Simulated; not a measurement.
**Strain and the gap of WSi2N4 (MoSi2N4-type monolayer)**

A free-standing MoSi2N4-type monolayer of WSi2N4, relaxed with r2SCAN in a plane-wave code. In-plane lattice: a = 2.896 Å, b = 2.896 Å, γ = 120.0°; thickness between the outer nuclei 6.96 Å. W is surrounded by 6 N at 2.09 Å and 6 W at 2.90 Å; N is surrounded by 1 Si at 1.74 Å and 3 W at 2.09 Å; Si is surrounded by 4 N at 1.74 Å; N is surrounded by 3 Si at 1.74 Å.

The axes x, y and z are those of this cell:
```xyz
7
Lattice="2.8958 0.0000 0.0000 -1.4479 2.5078 0.0000 0.0000 0.0000 37.7608" Properties=species:S:1:pos:R:3 pbc="T T F"
W     0.0000    0.0000   13.0000
N     0.0000    1.6719   14.2512
N     0.0000    1.6719   11.7488
Si    0.0000    1.6719   15.9864
Si    0.0000    1.6719   10.0136
N     1.4479    0.8359   16.4791
N     1.4479    0.8359    9.5209
```
Periodic in the plane only; c spans the vacuum.

Unstrained: The PBE gap is indirect, 2.124 eV (Γ to K), below the direct gap of 2.422 eV at K. r2SCAN gives an indirect gap of 2.224 eV, from Γ to K; the least direct gap is 2.568 eV at K. The HSE06 gap is indirect, 2.699 eV (Γ to K), below the direct gap of 2.998 eV at K. Meshes: PBE 12×12×1, r2SCAN 12×12×1, HSE06 6×6×1. Strains are changes of length per length. After each strain the atoms were relaxed again with r2SCAN within the symmetry that the strain leaves, so tilts or polar shifts that break it weren't tested; points keep the names that they have in the unstrained zone. All values are calculated for a non-magnetic cell, which may be hypothetical.

Changes of the least gap in eV (an overlap counts as a negative gap):
```tsv
strain	area change (%)	space group	PBE	r2SCAN	HSE06	energy rise, r2SCAN (meV/atom)
in-plane biaxial -3.0 %	-5.9	–	+0.447	+0.867	+0.841	47.5
in-plane biaxial -2.0 %	-4.0	–	+0.368	+0.603	+0.645	20.7
in-plane biaxial -1.0 %	-2.0	–	+0.239	+0.290	+0.310	5.1
in-plane biaxial +1.0 %	+2.0	–	-0.256	-0.265	-0.285	4.9
in-plane biaxial +2.0 %	+4.0	–	-0.489	-0.508	-0.546	19.0
in-plane biaxial +3.0 %	+6.1	–	-0.700	-0.727	-0.783	41.8
```

In-plane biaxial -3.0 %. HSE06: the gap goes from 2.699 to 3.540 eV (+0.841 eV); the edges move from Γ → K to K → M. Stress change with r2SCAN, compression positive: xx +25.98, yy +25.98 N/m.

In-plane biaxial -2.0 %. HSE06: the gap goes from 2.699 to 3.344 eV (+0.645 eV). Stress change with r2SCAN, compression positive: xx +16.63, yy +16.63 N/m. For HSE06, dE_g/d ln A = -16.0 eV over this step.

In-plane biaxial -1.0 %. HSE06: the gap goes from 2.699 to 3.009 eV (+0.310 eV). Stress change with r2SCAN, compression positive: xx +7.98, yy +7.98 N/m. For HSE06, dE_g/d ln A = -15.4 eV over this step.

In-plane biaxial +1.0 %. HSE06: the gap goes from 2.699 to 2.414 eV (-0.285 eV). Stress change with r2SCAN, compression positive: xx -7.33, yy -7.33 N/m. For HSE06, dE_g/d ln A = -14.3 eV over this step.

In-plane biaxial +2.0 %. HSE06: the gap goes from 2.699 to 2.153 eV (-0.546 eV). Stress change with r2SCAN, compression positive: xx -14.05, yy -14.05 N/m. For HSE06, dE_g/d ln A = -13.8 eV over this step.

In-plane biaxial +3.0 %. HSE06: the gap goes from 2.699 to 1.916 eV (-0.783 eV). Stress change with r2SCAN, compression positive: xx -20.20, yy -20.20 N/m. For HSE06, dE_g/d ln A = -13.3 eV over this step.

No spin-orbit coupling is included; it can move band edges with weight on the heavy atoms by tenths of an eV.

The meshes of the hybrids are coarse, so their gaps aren't converged to the digits shown.

Wall time of the runs with 7 atoms in the input: PBE single point (7 runs), 7.2 to 9.4 s each on 2 threads; r2SCAN single point (7 runs), 16 to 19 s each on 2 threads; HSE06 single point (7 runs), 19 to 45 s each on one NVIDIA H100 GPU, with 2 threads. They ran on 2 threads of AMD EPYC 7R13 (Zen 3), plus one NVIDIA H100 GPU for 7 of the runs. This isn't a like-for-like benchmark. The hosts were shared, and the program was a development build.
